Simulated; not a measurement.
# Structure relaxation of ZrSi3

All numbers below come from an electronic-structure code, DFT PBE, scalar-relativistic, plane waves, PAW. Cutoff 420 eV, Γ-centred k mesh, Gaussian smearing, no spin polarisation in the final step.

ZrSi3 was placed on the AlF3 structure type (R-3c, No. 167), with Zr in place of Al, Si in place of F, at a guessed volume.

```yaml
crystal:
  lattice:
    - [2.83755, 1.63826, 4.77526]
    - [-2.83755, 1.63826, 4.77526]
    - [0.00000, -3.27652, 4.77526]
  atoms:
    - { symbol: Zr, position: [0.50000, 0.50000, 0.50000] }
    - { symbol: Zr, position: [0.00000, 0.00000, 0.00000] }
    - { symbol: Si, position: [0.17750, 0.32250, 0.75000] }
    - { symbol: Si, position: [0.75000, 0.17750, 0.32250] }
    - { symbol: Si, position: [0.32250, 0.75000, 0.17750] }
    - { symbol: Si, position: [0.82250, 0.67750, 0.25000] }
    - { symbol: Si, position: [0.25000, 0.82250, 0.67750] }
    - { symbol: Si, position: [0.67750, 0.25000, 0.82250] }
```

Cell and atoms relax at zero pressure; the relaxation can't lower the symmetry of the start. After a coarse first stage the cell is made exact in the group found at 0.06 Å.

Formation energies are uncorrected and refer to the elements' standard structures at the same level.

Question: What does it relax into?

Answer: It ends in R-3m (No. 166). Conventional cell: a = 4.968 Å, c = 13.800 Å. Zr has 6 Si at 2.71 Å; around Si lie 4 Si at 2.48 Å and 2 Zr at 2.71 Å.

```cif
data_structure
_symmetry_space_group_name_H-M 'R-3m:H'
_symmetry_Int_Tables_number 166
_cell_length_a 4.9678
_cell_length_b 4.9678
_cell_length_c 13.8004
_cell_angle_alpha 90.000
_cell_angle_beta 90.000
_cell_angle_gamma 120.000
_cell_volume 294.95
loop_
_atom_site_label
_atom_site_type_symbol
_atom_site_symmetry_multiplicity
_atom_site_Wyckoff_symbol
_atom_site_fract_x
_atom_site_fract_y
_atom_site_fract_z
_atom_site_occupancy
Zr1 Zr 3 a 0.00000 0.00000 0.00000 1
Si1 Si 9 d 0.16667 0.83333 0.83333 1
```

Question: What are its volume, energy, density and gap?

Answer: The volume per atom is 24.58 Å³, the density is 2.96 g/cm³ and the energy over the elements is 0.50 eV/atom. The gap on the 12×12×12 mesh is 0 eV (a metal).

The final run used a 12×12×12 mesh on its 4-atom cell and 0.10 eV smearing. The k mesh leaves about 4 meV/atom of noise in metals. A structure relaxed within its symmetry needn't be a true minimum.

Cost: 3 runs of about 4.5 core-minutes in all, on Intel Xeon 6975P-C (Granite Rapids) (shared hosts).